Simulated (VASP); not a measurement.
# Settings for InSe: relaxation with set parts of the cell free

InSe, sheet, 4 atoms in the cell. PBE, constrained relaxation; PAW potentials In_d, Se (PBE set). VASP 6.6.1.

Wanted: in-plane lengths a, b within 0.2 %.

The series start from Vacuum (Å): 12; Cutoff ENCUT (eV): 350; k mesh: 8 × 8 × 1; EDIFFG: -0.01. Each series keeps the choices made before it, and each single choice may use up half of a tolerance. Times cover all steps of a run.

## Vacuum (Å)

| Vacuum (Å) | In-plane lengths a, b, largest deviation against the largest value | Time (s) |
|---|---|---|
| 8 | 0.027 % | 168 |
| 12 | 0.0077 % | 340 |
| 16 | 0.015 % | 367 |
| 20 (reference) | 0 % | 476 |

Chosen: 8, the loosest value from which every tighter one stays within half of the tolerance.

## Cutoff ENCUT (eV)

| Cutoff ENCUT (eV) | In-plane lengths a, b, largest deviation against the largest value | Time (s) |
|---|---|---|
| 200 | 6.7 % | 105 |
| 250 | 0.21 % | 126 |
| 300 | 0.37 % | 116 |
| 350 | 0.31 % | 168 |
| 400 | 0.086 % | 194 |
| 450 (reference) | 0 % | 216 |

Chosen: 400.

## k mesh

| k mesh | In-plane lengths a, b, largest deviation against the largest value | Time (s) |
|---|---|---|
| 4 × 4 × 1 | 0.46 % | 76 |
| 6 × 6 × 1 | 0.043 % | 128 |
| 8 × 8 × 1 | 0.0037 % | 194 |
| 11 × 11 × 1 | 0.042 % | 327 |
| 15 × 15 × 1 (reference) | 0 % | 582 |

Chosen: 6 × 6 × 1.

## EDIFFG

| EDIFFG | In-plane lengths a, b, largest deviation against the largest value | Time (s) |
|---|---|---|
| -0.05 | 0.041 % | 110 |
| -0.02 | 0.025 % | 122 |
| -0.01 | 0.019 % | 128 |
| -0.005 (reference) | 0 % | 136 |

Chosen: -0.05.

## All choices together

| Input | In-plane lengths a, b, largest deviation against the largest value | Time (s) |
|---|---|---|
| cell relaxed without constraints, so the vacuum is free to shrink (naive) | no result | 1488 |
| chosen settings | 0.054 % | 110 |
| reference settings throughout | 0 % | 1977 |

The tolerance is met.

Values of the reference run: In-plane lengths a, b: 4.083, 7.074 Å.

## The input

INCAR.step1:
```
SYSTEM = InSe
ALGO = Normal ; EDIFF = 1E-7
EDIFFG = -0.05 ; ENCUT = 400
IBRION = 2 ; ISIF = 3
ISMEAR = 0 ; ISYM = 0
KPAR = 2 ; LASPH = .TRUE.
LATTICE_CONSTRAINTS = .TRUE. .TRUE. .FALSE. ; LCHARG = .FALSE.
LREAL = .FALSE. ; LWAVE = .FALSE.
NELM = 100 ; NSW = 50
POTIM = 0.5 ; PREC = Accurate
SIGMA = 0.05
```

INCAR.step3:
```
SYSTEM = InSe
ALGO = Normal ; EDIFF = 1E-7
ENCUT = 400 ; ISIF = 2
ISMEAR = 0 ; ISYM = 0
KPAR = 2 ; LASPH = .TRUE.
LCHARG = .FALSE. ; LREAL = .FALSE.
LWAVE = .FALSE. ; NELM = 100
NSW = 0 ; PREC = Accurate
SIGMA = 0.05
```

KPOINTS:
```
Automatic mesh
0
Gamma
  6 6 1
  0 0 0
```

POSCAR.step1:
```
InSe
1.0
    4.1310000000      0.0000000000      0.0000000000
    6.1965000000      3.5775510000      0.0000000000
    0.0000000000      0.0000000000     13.0154770000
In Se
2 2
Direct
    0.0013360000      0.0015640000      0.3788671000
   -0.0088920000      0.0021150000      0.6210134400
   -0.0013210000      0.3333140000      0.3073861600
    0.0088770000      0.3296740000      0.6927333000
```

POSCAR.step3:
```
InSe
1.0
    4.0847533020     -0.0016594757      0.0000000000
    6.1256915878      3.5305006423      0.0000000000
    0.0000000000      0.0000000000     13.0154770000
In Se
2 2
Direct
    0.0011410856      0.0000596110      0.3914232448
    0.0006874727      0.9990369072      0.6085641016
    0.9987527783      0.3343804684      0.2932257441
    0.9994186634      0.3331900134      0.7067869095
```

Commands (each step's output is kept before the next begins):
```
cat potpaw_PBE.64/In_d/POTCAR potpaw_PBE.64/Se/POTCAR > POTCAR
cp INCAR.step1 INCAR
cp POSCAR.step1 POSCAR
mpirun -np 8 vasp_std > vasp.out
cp CONTCAR POSCAR
mpirun -np 8 vasp_std > vasp.out
# POSCAR: the CONTCAR of the step before
cp INCAR.step3 INCAR
cp POSCAR.step3 POSCAR
mpirun -np 8 vasp_std > vasp.out
```

The chosen input took VASP 6.6.1 110 s on 8 cores (AMD EPYC 9R45 (Zen 5)), a shared host.
